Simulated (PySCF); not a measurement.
Runs of PySCF 2.14.0 on C2OH4. The cell holds a molecule in a box, 7 atoms: a = 12.000 Å, b = 11.000 Å, c = 12.000 Å, α = 90.00°, β = 90.00°, γ = 90.00°. 

```tsv
task	level	frozen core bands	conv_tol	exxdiv	three-body dispersion term	grid for exchange and correlation	gap on the mesh (eV)
CCSD(T) correlation energy	HF	3	1e-08 Ha	ewald	-	-	17.51
atomic charges	revTPSS+D4	-	1e-07 Ha	-	yes	Becke, atom-centred	(b)
MP2 correlation energy	HF	3	1e-08 Ha	ewald	-	-	17.51
excitation energies (Tamm-Dancoff)	PBE0	3	1e-08 Ha	ewald	-	Becke, atom-centred	10.03
atomic charges	CAM-B3LYP+D4	-	1e-07 Ha	ewald	yes	Becke, atom-centred	12.33
atomic charges	M06-2X	-	1e-07 Ha	ewald	-	Becke, atom-centred	12.56
atomic charges	OLYP	-	1e-07 Ha	-	-	Becke, atom-centred	(a)
```

Alike in all rows: potentials or basis def2-svp (all-electron); no spin polarisation; cell as given; k mesh 1 × 1 × 1; smearing fixed.

**Question.** Estimate the missing entries.

**Answer.** (a) 7.16; (b) 7.96.

Caveats: this is a molecule in a periodic box at the Γ point, so its band gap is the HOMO-LUMO gap; the basis of atomic orbitals isn't converged, which shifts pressures, moduli and gaps; the basis is small and the box finite, so much correlation energy is missing and levels can be off by tenths of an eV (some runs); the iterative solver can pass over a root and still report convergence (some runs).

Runs at the PBE level aren't shown here.

Timing: 7 timed runs behind this (inputs of 7 atoms) took 11 to 84 s of wall time each (median 20 s), on 2 threads of Intel Xeon at 2.5 GHz (Skylake/Cascade Lake). The hosts were shared with other jobs.
